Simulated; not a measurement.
## ⁴⁷Ti nuclear quadrupole resonance in Ti₆Ge₅ under strain

Cell: a diffraction structure from the COD, relaxed with PBE at fixed cell and then changed (z compressed by 2 %, ions relaxed).

```yaml
crystal:
  lattice:
    - [-3.97700, 8.45750, 2.56417]
    - [3.97700, -8.45750, 2.56417]
    - [3.97700, 8.45750, -2.56417]
  atoms:
    - { symbol: Ti, position: [0.14158, 0.11313, 0.25471] }
    - { symbol: Ti, position: [0.85842, 0.88687, 0.74529] }
    - { symbol: Ti, position: [0.64158, 0.38687, 0.02844] }
    - { symbol: Ti, position: [0.35842, 0.61313, 0.97156] }
    - { symbol: Ti, position: [0.43664, 0.24182, 0.67846] }
    - { symbol: Ti, position: [0.56336, 0.75818, 0.32154] }
    - { symbol: Ti, position: [0.93664, 0.25818, 0.19482] }
    - { symbol: Ti, position: [0.06336, 0.74182, 0.80518] }
    - { symbol: Ti, position: [0.05873, 0.75000, 0.30873] }
    - { symbol: Ti, position: [0.44127, 0.75000, 0.69127] }
    - { symbol: Ti, position: [0.94127, 0.25000, 0.69127] }
    - { symbol: Ti, position: [0.55873, 0.25000, 0.30873] }
    - { symbol: Ge, position: [0.28906, 0.29943, 0.58848] }
    - { symbol: Ge, position: [0.71094, 0.70057, 0.41152] }
    - { symbol: Ge, position: [0.78906, 0.20057, 0.98963] }
    - { symbol: Ge, position: [0.21094, 0.79943, 0.01037] }
    - { symbol: Ge, position: [0.06733, 0.40206, 0.46938] }
    - { symbol: Ge, position: [0.93267, 0.59794, 0.53062] }
    - { symbol: Ge, position: [0.56733, 0.09794, 0.66527] }
    - { symbol: Ge, position: [0.43267, 0.90206, 0.33473] }
    - { symbol: Ge, position: [0.75000, 0.75000, 0.00000] }
    - { symbol: Ge, position: [0.25000, 0.25000, 0.00000] }
```

Sites (sets of like atoms) are named by element and the number of their first atom in this list.

All values are calculated (DFT, PBE, plane waves and PAW, scalar-relativistic, 420 eV cutoff, Γ-centred 8×8×8 k-points, Fermi–Dirac smearing 0.05 eV), not measured.

⁴⁷Ti: I = 5/2, Q = 302.0 mb (year-2017 value). Static lattice, zero field.

Problem. Predict the zero-field ⁴⁷Ti lines of each site.

Solution. For I = 5/2 and η = 0 the lines are 3|C_Q|/20 and twice that; η pulls their ratio below 2. At large η the states mix, and weaker lines appear at sums of the main ones; lines under 5 % of the strongest are left out.

```json
{"site": "Ti1", "atoms": "1, 2, 3, 4", "V_zz (10²¹ V/m²)": "2.40", "C_Q (MHz)": "17.5", "η": "0.00", "line frequencies (MHz)": "2.63, 5.26"}
{"site": "Ti5", "atoms": "5, 6, 7, 8", "V_zz (10²¹ V/m²)": "-2.06", "C_Q (MHz)": "-15.1", "η": "0.26", "line frequencies (MHz)": "2.42, 4.46"}
{"site": "Ti9", "atoms": "9, 10, 11, 12", "V_zz (10²¹ V/m²)": "2.60", "C_Q (MHz)": "19.0", "η": "0.99", "line frequencies (MHz)": "5.00, 5.03, 10.0"}
```

Problem. And for ⁴⁹Ti (I = 7/2, Q = 247.0 mb) on Ti9?

Solution. C_Q scales with Q to 15.5 MHz, with lines at 2.09, 2.95, 2.98 MHz.

With no gap above 0.1 eV, as in a metal, the gradients converge slowly in k; expect changes of a tenth or more on a denser mesh.

The relaxation (3 steps) took 4.7 min of wall time (19 min of CPU time) and 4.8 GiB at its peak, on 4 threads of Arm Neoverse V2 (aarch64; 8 cores open to the job, memory cap 8.0 GiB, no GPU), a shared host with a load of 0.6 a core.
